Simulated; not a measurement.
The elements of this relaxed trial crystal are hidden behind letters.

```
lattice vectors (Å)
   3.2952    0.0000    0.0000
  -1.6476    2.8538    0.0000
   0.0000    0.0000    9.3794
fractional positions
X 0.6667 0.3333 0.6331
X 0.3333 0.6667 0.3669
Z 0.3333 0.6667 0.8551
Z 0.6667 0.3333 0.1449
```

Method: DFT PBE, scalar-relativistic, plane waves, PAW. Settings of the last relaxation (4-atom cell): 420 eV, 18×18×6 k points, Gaussian smearing of 0.10 eV, no spin polarisation.

```
Space group                                : P-3m1 (No. 164)
Conventional cell                          : a = 3.295 Å, c = 9.379 Å
Volume per atom                            : 22.05 Å³
Density                                    : 7.81 g/cm³
Energy over the elements                   : −0.17 eV/atom
Gap on the 18×18×6 mesh of the 4-atom cell : 0 eV (a metal)
```

Energies are uncorrected and count from the elements' standard states at the same level.

Q: X is an s-block element of period 2 and Z is a d-block element of period 6. Which elements are they?

A: X = Li, Z = Hg, so the formula is LiHg. Density times volume gives a mean mass of 7.81 × 22.05/1.6605 = 103.7 u per atom, and this set has 103.8 u. Among the elements that the hints allow, only these give it. Around Li lie 3 Hg at 2.82 Å and 9 Li at 3.14–3.30 Å; around Hg lie 3 Li at 2.82 Å and 9 Hg at 3.30–3.32 Å.

Spin–orbit coupling, which can matter for Hg, is left out. Symmetry constrained the relaxation, so the result can be a saddle point. Another cell of LiHg relaxed alike, in P-6m2, lies 99 meV/atom lower, so this cell isn't the stable form at this level.

Wall time of the runs, where recorded: PBE single point (4 atoms), 2 s; PBE cell relaxation (3 runs, 2 to 4 atoms), 13 s to 2.6 min each. They ran on one thread of Arm Neoverse V1. Launch command: `dft run input.yaml --threads 1 --pin off --max-ram 2048MiB --backend cpu --events-out ev --progress --plain --runs-dir out`. Each time covers all that its run computed. The hosts were shared, and the program was a development build.
